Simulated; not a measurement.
Method: DFT PBE, scalar-relativistic, plane waves, PAW. All cells share a 420 eV cutoff and Γ-centred k meshes spaced at most about 0.3 Å⁻¹ (about 0.25 or finer for metals, 2π included). Collinear spin in cells that started with moments and kept them past the coarse steps, no spin elsewhere.

Temperature and zero-point effects are left out. All come from trial cells, and lower structures may exist.

Question: These unrelaxed guesses for Ti₂Te₂Pt are each relaxed within their symmetry. Order them by the energy at which they end, lowest first.
A.

```xyz
5
Lattice="4.3717 0.0000 0.0000 0.0000 4.3717 0.0000 0.0000 0.0000 5.8744" Properties=species:S:1:pos:R:3 pbc="T T T"
Ti    2.1859    0.0000    2.9372
Ti    0.0000    2.1859    2.9372
Te    2.1859    2.1859    4.1433
Te    2.1859    2.1859    1.7311
Pt    0.0000    0.0000    0.0000
```

B.

```xyz
5
Lattice="4.1050 0.0000 0.0000 -2.0525 3.5551 0.0000 0.0000 0.0000 7.3012" Properties=species:S:1:pos:R:3 pbc="T T T"
Ti    2.0525    1.1850    2.1600
Ti    0.0000    2.3700    5.1412
Te    0.0000    2.3700    2.6698
Te    2.0525    1.1850    4.6314
Pt    0.0000    0.0000    0.0000
```

C.

```xyz
5
Lattice="5.8724 0.0000 0.0000 -2.9362 5.0856 0.0000 0.0000 0.0000 4.4064" Properties=species:S:1:pos:R:3 pbc="T T T"
Ti    0.0000    3.3904    4.0902
Ti    2.9362    1.6952    4.0902
Te    0.0000    3.3904    2.0048
Te    2.9362    1.6952    2.0048
Pt    0.0000    0.0000    0.1297
```

Answer: B (ends in P-3m1, 0 meV/atom), A (ends in P4/mmm, 0.72 eV/atom), C (ends in P6/mmm, 0.77 eV/atom).

No dispersion correction is applied, so the spacing and binding between layers, chains or molecules are poorly described (P-3m1), and this can change margins and order among such cells. These runs have no spin–orbit coupling, which can matter for Pt and Te. A magnetic state wasn't ruled out in cells without spin, among them P-3m1. Cells relaxed within their symmetry can be saddle points. Some types were kept out of the candidates beforehand, so the set may lack a known form.

Timing: 3 of the runs behind this (PBE cell relaxation; inputs of 5 atoms) needed 4.2 to 8.4 min of wall time each, on one thread of Intel Xeon at 2.7 GHz. Launch command: `dft run input.yaml --threads 1 --pin off --max-ram 2560MiB --backend cpu --events-out ev --progress --plain --runs-dir out`. The hosts were shared, and the program was a development build.
